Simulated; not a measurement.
System: WBr4 (parent space group No. 12, strained and rattled), 10 atoms in the cell.

Theory: development build, PBE, plane waves, PAW datasets (generated soft set 1).

Cutoff 700 eV; k-mesh 2×2×2 Γ-centred; Fermi–Dirac smearing of 0.15 eV; no spin polarisation; no spin–orbit coupling.

```yaml
crystal:
  lattice:
    - [-0.02448, -6.74345, -0.05230]
    - [-6.10723, -3.39406, -0.06004]
    - [-0.64760, -3.42398, -6.39156]
  atoms:
    - { symbol: W, position: [0.99960, 0.04764, 0.77018] }
    - { symbol: W, position: [0.41653, 0.03881, 0.75966] }
    - { symbol: Br, position: [0.93861, 0.79238, 0.08640] }
    - { symbol: Br, position: [0.96312, 0.31270, 0.47846] }
    - { symbol: Br, position: [0.47824, 0.30595, 0.47507] }
    - { symbol: Br, position: [0.42091, 0.79095, 0.06953] }
    - { symbol: Br, position: [0.00308, 0.28001, 0.95612] }
    - { symbol: Br, position: [0.41563, 0.78481, 0.59365] }
    - { symbol: Br, position: [0.88010, 0.83227, 0.61947] }
    - { symbol: Br, position: [0.52228, 0.25152, 0.91882] }
```
Lattice in Å, positions in fractions of it.

Forces on the other atoms:

```csv
atom,Fx (eV/Å),Fy (eV/Å),Fz (eV/Å)
W1,0.752,0.594,-0.513
W2,0.496,-0.110,-0.581
Br3,0.428,0.303,-0.511
Br4,-0.718,-0.450,1.403
Br5,-1.100,0.363,1.822
Br6,0.897,-0.202,-1.288
Br7,-1.788,0.510,-1.048
Br10,-0.631,-0.088,-0.900
```

Task: What forces (eV/Å) act on Br8 and Br9, and what is the pressure?

Result: Br8: (0.858, -0.108, 0.999); Br9: (0.806, -0.812, 0.617). The pressure is 8.90 GPa.

The k-mesh is coarse, so these values belong to this mesh and can lie far from the converged ones.
